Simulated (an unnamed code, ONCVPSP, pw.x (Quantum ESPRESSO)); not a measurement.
## From atom to crystal: ONCV potential for tungsten

```
Element                 : W (Z = 74)
Generator               : ONCVPSP 4.0.1.1 (patched build)
Type                    : optimised norm-conserving Vanderbilt (ONCV)
Functional              : PBE
Relativity              : scalar-relativistic
Frozen core             : [Xe] 4f14
Valence charge          : 6
Reference configuration : 5d4 6s1.5 6p0.5
Partial waves           : 6s: rc 2.55 bohr, ncon 5, nbas 8, qcut 2.8 1/bohr, 2 projectors, debl 1.7 Ha; 6p: rc 3.85 bohr, ncon 4, nbas 8, qcut 2.2 1/bohr, 2 projectors, debl 1.1 Ha; 5d: rc 2.55 bohr, ncon 3, nbas 7, qcut 5.1 1/bohr, local; f scattering state at 0.29 Ha: rc 3.75 bohr, ncon 4, nbas 7, qcut 3.3 1/bohr, 2 projectors, debl 1.3 Ha
Local potential         : the d channel
Core correction         : polynomial model core, fcfact 0.75
```

Crystal test: sc W in pw.x 7.5, no spin, 12³ k-points, Fermi–Dirac smearing 0.01 Ry, cutoffs 50/200 Ry. The reference is all-electron LAPW (unnamed code) with the same functional, mesh and smearing; V0 and B0 come from Birch–Murnaghan fits to the pressures at five volumes. Errors are pseudo minus all-electron; Δ is the rms difference of the E(V) curves that follow from these fits, minima aligned, over ±6 % about the mean V0. Mesh and smearing are coarse, so the numbers serve the comparison and aren't converged zero-temperature values; the lattice is a test structure that the element need not adopt.

All-electron: a0 = 2.638 Å (V0 = 18.36 Å³/atom), B0 = 216.4 GPa.

How far does the potential miss the all-electron equation of state?

mean pressure error (GPa): +1.94; a0 (Å): 2.646; a0 error (%): +0.31; B0 error (%): -6.2; Δ (meV/atom): 7.8. The largest radius (3.85 bohr) exceeds half the bond length (2.50 bohr), so the spheres overlap, which is one possible source of error among others. The generator flags a localised state at positive energy (s at 24 eV, p at 35 eV). Atomic configuration tests: 1 of 4 tests not solved or not reliable.

```
V (Å³/atom)  P all-electron (GPa)  P pseudo (GPa)
     17.612                  9.79           11.42
     18.076                  3.46            5.31
     18.539                 -2.09           -0.09
     19.002                 -6.95           -4.86
     19.466                -11.21           -9.06
```

At the middle volume, how do free energy and pressure move when the wave cutoff is lowered (ecutrho kept at four times it)?

```tsv
cutoff (Ry)	shift of F (meV/atom)	shift of P (GPa)
22	+28.4	-2.20
30	+5.5	+0.03
40	+2.7	-0.06
```

The run at the middle volume (84 k-points, 8 iterations) took about 13 s on one core of a shared host (Neoverse-N1, 64 threads, 124 GiB, load 56).
